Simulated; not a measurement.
A generator proposed this cell of AlB2N3.

```cif
data_structure
_symmetry_space_group_name_H-M 'P 1'
_symmetry_Int_Tables_number 1
_cell_length_a 4.8578
_cell_length_b 4.8578
_cell_length_c 3.2154
_cell_angle_alpha 90.000
_cell_angle_beta 90.000
_cell_angle_gamma 130.111
_cell_volume 58.03
loop_
_atom_site_label
_atom_site_type_symbol
_atom_site_fract_x
_atom_site_fract_y
_atom_site_fract_z
_atom_site_occupancy
Al1 Al 0.00000 0.00000 0.00000 1
B1 B 0.34050 0.65950 0.50000 1
B2 B 0.65950 0.34050 0.50000 1
N1 N 0.50000 0.50000 0.00000 1
N2 N 0.14310 0.85690 0.50000 1
N3 N 0.85690 0.14310 0.50000 1
```

These are results of DFT PBE, scalar-relativistic, plane waves, PAW, not measurements. Settings: cutoff 420 eV, Γ-centred mesh 6×6×6 on the computed 6-atom cell, Gaussian smearing of 0.10 eV; no spin polarisation.

Formation energies are uncorrected and refer to the elements' standard structures at the same level (N₂ as a molecule).

Task: What does a single point on this coarse mesh give?

Result: The pressure is -41.8 GPa (the mean over three directions, positive in compression), the largest force is 4.61 eV/Å, and the energy is +0.48 eV/atom against the elements. The shortest distance is 1.74 Å.

Task: How much does it gain on relaxing, and where does it end?

Result: Relaxing gains about 0.88 eV/atom in 61 ionic steps and ends at −0.402 eV/atom on the finer mesh. The symmetry stays Cmmm (No. 65). The volume per atom grows by 35.9 %, from 9.7 to 13.1 Å³. The shortest distance goes from 1.74 Å (B–N) to 1.34 Å (B–N). Conventional cell: a = 7.174 Å, b = 8.389 Å, c = 2.621 Å. Al has 4 N at 1.83 Å; B has 1 N at 1.34 Å, 2 N at 1.63 Å and 1 B at 1.93 Å; around N on a site of symmetry mmm lie 4 B at 1.63 Å; 1 more site not described.

The last run used a 6×6×10 mesh (in the run's order of axes) for its 6-atom cell and Gaussian smearing of 0.02 eV. No dispersion correction is applied, so the spacing and binding between layers, chains or molecules are poorly described. The relaxation can't lower the symmetry of the start. A structure relaxed within its symmetry needn't be a true minimum.

Wall times with 6 atoms in the input, where recorded: PBE single point (2 runs), 3.2 to 15 s each; PBE cell relaxation (3 runs), 18 s to 3 min each. They ran on one thread of Arm Neoverse V2. Launch command: `dft run input.yaml --threads 1 --pin off --max-ram 2560MiB --backend cpu --events-out ev --progress --plain --runs-dir out`. This isn't a like-for-like benchmark. The hosts were shared, so the times are rough. The program was a development build.
